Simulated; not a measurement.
Computed with DFT PBE, scalar-relativistic, plane waves, PAW. All cells share a 420 eV cutoff and Γ-centred k meshes spaced at most about 0.3 Å⁻¹ (about 0.25 or finer for metals, 2π included). Spin is collinear in cells that carry moments; the others ran without spin or lost their moments.

Temperature and zero-point effects are left out.

Two relaxed structures of ScAl4N:

A. (no moments) Space group R3m (No. 160), trigonal, a = 5.362 Å, c = 11.902 Å. Sc has 10 Al at 2.90–3.07 Å, 3 N at 3.10 Å and 3 Al at 3.28 Å; Al on a site of symmetry m is surrounded by 1 N at 1.92 Å, 5 Al at 2.64–2.85 Å, 3 Sc at 2.99–3.07 Å and 2 Al at 3.10 Å; around Al on a site of symmetry 3m lie 3 Al at 2.85 Å, 1 Sc at 2.90 Å, 6 Al at 3.10 Å, 3 Sc at 3.28 Å and 3 N at 3.36 Å; around N lie 3 Al at 1.92 Å, 3 Sc at 3.10 Å, 3 Al at 3.24 Å, 3 Al at 3.36 Å and 1 Sc at 3.74 Å.

B. (no moments) Space group F-43m (No. 216), cubic, a = 8.022 Å. Around Sc lie 12 Al at 3.35 Å and 4 N at 3.47 Å; Al is surrounded by 1 N at 1.88 Å, 3 Al at 2.61 Å, 3 Al at 3.07 Å and 3 Sc at 3.35 Å; around N lie 4 Al at 1.88 Å and 4 Sc at 3.47 Å.

Question: Which is lower in energy, and by how much?

Answer: A is lower, by 155 meV/atom. A has space group R3m (No. 160), 16.5 Å³/atom and no gap on its mesh; B has space group F-43m (No. 216), 21.5 Å³/atom and no gap. Counting Al or Sc atoms around N (for each partner element, those within 1.25 times its shortest distance or 1.15 times the sum of covalent radii, where it is the nearest in units of that sum or under 1.3; a plus sign parts groups by distance over the sum of covalent radii), A has N 3+3+1 and B has N 4. The denser one is the lower, and pressure would at first widen the difference. Both come from invented guesses.

The magnetic state reached may not be the lowest. Cells relaxed within their symmetry can be saddle points. Some types were kept out of the candidates beforehand, so the set may lack a known form.
